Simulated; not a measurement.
## A trial form of TeMo2

Method: DFT PBE, scalar-relativistic, plane waves, PAW. Cutoff 420 eV, Gaussian smearing, Γ-centred meshes. Cell and atoms relax first on a coarse mesh, the cell is then made exact in the group found at 0.06 to 0.08 Å, and last on a converged mesh; the steps can't lower the symmetry of their start. No spin polarisation.

Recipe of this trial structure of TeMo2: species swapped into a database cell of BaSn2 (P-3m1, No. 164), with Te on the Ba sites and Mo on the Sn sites. The dimensions are guesses.

```xyz
3
Lattice="4.2962 0.0000 0.0000 -2.1481 3.7207 0.0000 0.0000 0.0000 5.1436" Properties=species:S:1:pos:R:3 pbc="T T T"
Te    0.0000    0.0000    2.5718
Mo    2.1481    1.2402    4.6205
Mo    0.0000    2.4804    0.5231
```

The zero of energy is the elements' standard structures at the same level; no fitted shifts are applied.

Question: What does it relax into?

Answer: The symmetry stays P-3m1 (No. 164). The volume per atom shrinks by 29.5 %, from 27.4 to 19.3 Å³. The shortest distance goes from 2.69 Å (Mo–Mo) to 2.53 Å (Mo–Mo). The ratio c/a of the conventional cell changes by a factor of 1.67. Conventional cell: a = 3.225 Å, c = 6.438 Å. Te has 6 Mo at 3.01 Å and 6 Te at 3.23 Å; Mo has 3 Mo at 2.53 Å, 3 Te at 3.01 Å and 6 Mo at 3.23 Å.

```
Te Mo
1.0
     3.22513    0.00000    0.00000
    -1.61257    2.79305    0.00000
     0.00000    0.00000    6.43826
Te Mo
1 2
Direct
  0.00000 0.00000 0.50000
  0.66667 0.33333 0.86746
  0.33333 0.66667 0.13254
```

Question: How does it come out in energy, and is it a metal?

Answer: The energy over the elements is +0.41 eV/atom. The gap on the 12×12×6 mesh of the 3-atom cell is 0 eV (a metal).

The separate elements lie lower, so it is unstable against them.

The last run used Gaussian smearing of 0.10 eV. These runs have no spin–orbit coupling, which can matter for Te. The reference form of Te is held partly by dispersion forces, which this level lacks. Symmetry constrained the relaxation, so the result can be a saddle point. Another cell of the same search, in Pmn2_1, lies 141 meV/atom lower, so this cell isn't the stable form at this level.

Timing: 5 of the runs behind this (inputs of 3 to 6 atoms; 1 unconverged or failed) lasted 7.5 to 64 s of wall time each (median 34 s), on 1 to 4 threads of Arm Neoverse V1. Among them: PBE single point (3 atoms), 7.5 s on one thread; PBE cell relaxation (3 runs, 3 to 6 atoms), 8.8 to 64 s each on 1 to 4 threads. Launch command of the longest: `dft run input.yaml --threads 4 --pin off --max-ram 10240MiB --backend cpu --events-out ev --progress --plain --runs-dir out`. The times give a sense of scale, and aren't a controlled comparison. The hosts were shared, so the times are rough. The program was a development build.
